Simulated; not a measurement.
These are results of DFT PBE, scalar-relativistic, plane waves, PAW, not measurements. Settings: cutoff 420 eV, Γ-centred meshes spaced at most about 0.3 Å⁻¹, and about 0.25 Å⁻¹ or finer for metals (2π included), Gaussian smearing. Spin is collinear in cells that carry moments; the others ran without spin or lost their moments.

Each guess is relaxed in cell and atoms at zero pressure, on a coarse mesh first where it starts far from rest and then on a converged one. The steps can't lower the symmetry of the start, but it can rise. Energies are static (0 K, no zero-point motion).

Two unrelaxed guesses for ZrMoSe₄:

A. (collinear spin from parallel moments)

```
Zr Mo Se
1.0
     0.00000    4.06447    4.06447
     4.06447    0.00000    4.06447
     4.06447    4.06447    0.00000
Zr Mo Se
1 1 4
Direct
  0.75000 0.75000 0.75000
  0.50000 0.50000 0.50000
  0.12613 0.12613 0.62160
  0.62160 0.12613 0.12613
  0.12613 0.12613 0.12613
  0.12613 0.62160 0.12613
```

B. (collinear spin from parallel moments)

```
Zr Mo Se
1.0
     3.28277    0.00000    0.00000
     0.00000    3.28277    0.00000
     0.00000    0.00000   12.37050
Zr Mo Se
1 1 4
Direct
  0.00000 0.00000 0.50000
  0.00000 0.00000 0.00000
  0.50000 0.50000 0.36453
  0.50000 0.50000 0.86434
  0.50000 0.50000 0.13566
  0.50000 0.50000 0.63547
```

Question: Do they relax into the same structure? If not, which is lower?

Answer: No. B ends lower, by 1.48 eV/atom. A: F-43m at 22.4 Å³/atom → F-43m at 20.1 Å³/atom; B: P4/mmm at 22.2 Å³/atom → P4/mmm at 25.1 Å³/atom. Counting Se atoms around Mo and Zr (those within 1.25 times the shortest such distance or 1.15 times the sum of covalent radii; the shortest distance is added where it is long for a bond), the end of A has Zr 12, Mo 12 from 3.3 Å and the end of B has Zr 8, Mo 8. End of A. Conventional cell: a = 7.846 Å. Around Zr lie 12 Se at 3.25 Å and 4 Mo at 3.40 Å; Mo is surrounded by 12 Se at 3.25 Å and 4 Zr at 3.40 Å; Se has 6 Se at 2.77–2.78 Å, 3 Mo at 3.25 Å and 3 Zr at 3.25 Å. End of B. Conventional cell: a = 3.184 Å, c = 14.832 Å. Around Zr lie 8 Se at 2.81 Å and 4 Zr at 3.18 Å; around Mo lie 8 Se at 2.72 Å and 4 Mo at 3.18 Å; Se on its first site is surrounded by 4 Zr at 2.81 Å, 4 Se at 3.18 Å and 1 Se at 3.38 Å; 1 more site not described.

Ends held by symmetry can be saddle points. No dispersion correction is applied, so the spacing and binding between layers, chains or molecules are poorly described (P4/mmm), and this can change margins and order among such cells. Another magnetic order may lie lower.
